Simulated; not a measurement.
## Structure optimisation: cobalt, beta-Sn type

Level of theory: DFT, r2SCAN, plane waves (500 eV) with PAW, scalar-relativistic. The PAW files were generated under PBE, with cores re-solved for the functional.

k-point mesh 15×15×10, Fermi-Dirac smearing 0.1 eV, no spin polarisation. Cell and atoms relax.

Starting structure:

```yaml
crystal:
  lattice:
    - [-2.1999784191, 2.1999784191, 1.2011882168]
    - [2.1999784191, -2.1999784191, 1.2011882168]
    - [2.1999784191, 2.1999784191, -1.2011882168]
  atoms:
    - { symbol: Co, position: [0.0, 0.0, 0.0] }
    - { symbol: Co, position: [0.75, 0.25, 0.5] }
hamiltonian:
  xc: r2scan
  pseudopotentials:
    kind: paw
    paw:
      Co: "pseudopotentials/Co.paw"
basis:
  ecutwfc: 500
  fft_grid_basis: typed
kpoints:
  mp_grid: { grid: [15, 15, 10], shift: [0, 0, 0] }
magnetization:
  spin_polarized: false
scf:
  occupations: { method: fermi_dirac, width: 0.1 }
relax:
  max_steps: 60
  f_tol: 0.01
  cell: {}
```

Question: The pressure at the start is -12.9 GPa. By how much does the volume change?

Answer: From 11.63 to 10.90 Å³ per atom, -6.2 %. The final cell has a = 4.240 Å, c = 2.426 Å (c/a = 0.572).

Question: How much energy does the relaxation gain?

Answer: 46.2 meV per atom.

The k-point mesh keeps fewer symmetry operations than the starting structure has, so the cell can leave it.

Spin polarisation is off here; a magnetic state may lie lower.

Cost: the r2SCAN relaxation behind this (2 atoms in its input) took 5.9 min of wall time on one thread of Intel Xeon Platinum 8259CL (Skylake/Cascade Lake). Command: `dft run input.yaml --threads 1 --pin off --max-ram 3584MiB --backend cpu --events-out ev --progress --plain --runs-dir out`. The host was shared, and the program was a development build.
